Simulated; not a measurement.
# Structures of Bi3F: which is lowest?

Plane-wave DFT with scalar-relativistic PAW potentials, cutoff 420 eV, Γ-centred meshes chosen by cell and gap, Gaussian smearing with energies taken to zero width. Every cell was relaxed (cell and atoms) in a run of its own, within the symmetry of its start. Functional: PBE.

Relaxed structures (starts from databases or built by putting these elements on another compound's sites):
A. I4/mmm, 4 atoms in the computed cell, a = 4.812 Å, c = 9.082 Å; sites (symmetry × multiplicity) Bi -4m2 × 4 + 4/mmm × 2, F 4/mmm × 2; start: built
B. Fm-3m, 4 atoms in the computed cell, a = 7.512 Å; sites (symmetry × multiplicity) Bi -43m × 8 + m-3m × 4, F m-3m × 4; start: built
C. P6/mmm, 4 atoms in the computed cell, a = 5.468 Å, c = 4.605 Å; sites (symmetry × multiplicity) Bi -6m2 × 2 + 6/mmm × 1, F 6/mmm × 1; start: built

Question: Rank them by energy. Could pressure change the order?

Answer:
```csv
structure,group,E − E(lowest) (meV/atom),V (Å³/atom),gap on mesh (eV)
A,I4/mmm,0.0,26.28,0.00
B,Fm-3m,21.6,26.50,0.00
C,P6/mmm,88,29.81,0.00
```

A is lowest, 22 meV/atom under B. The lowest is also the densest of these, so pressure wouldn't bring one of the others in at first order. Other structures may lie lower than all of these, and vibrations aren't counted.

Spin-orbit coupling is left out, which matters for the bands of heavy elements. For Tl, Pb and Bi spin-orbit coupling shifts energies too.

Time and hardware: 3 timed runs behind this (PBE cell relaxation; inputs of 4 atoms) took 9.1 s to 3.7 min of wall time each, on one thread of Intel Xeon 6975P-C (Granite Rapids). Launch command: `dft run input.yaml --threads 1 --pin off --max-ram 2560MiB --backend cpu --events-out ev --progress --plain --runs-dir out`. The hosts were shared with other jobs. The program was a development build.
